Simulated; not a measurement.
The calculation used an electronic-structure code, DFT PBE, scalar-relativistic, plane waves, PAW. All cells share a 420 eV cutoff and Γ-centred k meshes spaced at most about 0.3 Å⁻¹ (about 0.25 or finer for metals, 2π included). No spin polarisation.

Temperature and zero-point effects are left out.

Two relaxed structures of Zn3SnO3:

A. Space group P4/mmm (No. 123), tetragonal, a = 2.967 Å, c = 11.657 Å. Zn on a site of symmetry 4/mmm is surrounded by 4 O at 2.10 Å and 2 O at 2.24 Å; Zn on a site of symmetry 4mm is surrounded by 5 O at 2.10–2.22 Å; Sn has 4 Sn at 2.97 Å; O on a site of symmetry 4mm is surrounded by 4 Zn at 2.10 Å and 1 Zn at 2.24 Å; around O on a site of symmetry 4/mmm lie 6 Zn at 2.10–2.22 Å.

B. Space group P3m1 (No. 156), trigonal, a = 3.313 Å, c = 11.034 Å. Zn on its first site is surrounded by 4 O at 2.01 Å; Zn on its second site is surrounded by 4 O at 2.01 Å; around Zn on its third site lies 1 O at 2.02 Å; Sn has 3 O at 2.29 Å; O on its first site has 1 Zn at 2.01 Å and 3 Sn at 2.29 Å; 2 more sites not described.

Question: Which is lower in energy, and by how much?

Answer: B is lower, by 86 meV/atom. A has space group P4/mmm (No. 123), 14.7 Å³/atom and no gap on its mesh; B has space group P3m1 (No. 156), 15.0 Å³/atom and no gap. Counting O atoms around Sn and Zn (those within 1.25 times the shortest such distance or 1.15 times the sum of covalent radii, 1.27 where that leaves under three; the shortest distance is added where it exceeds 1.18 times the sum of covalent radii; a slash parts the counts of unlike sites), A has Zn 5/6, Sn 8 from 4.2 Å and B has Zn 1/4, Sn 3. Both come from invented guesses. The lowest form computed isn't among them: it has space group R3m (No. 160), 14.7 Å³/atom and lies 106 meV/atom below the best shown.

No dispersion correction is applied, so the spacing and binding between layers, chains or molecules are poorly described (P4/mmm), and this can change margins and order among such cells. Cells relaxed within their symmetry can be saddle points. Some structure types and database cells were kept out of the candidates from the start, so a known form may be missing.
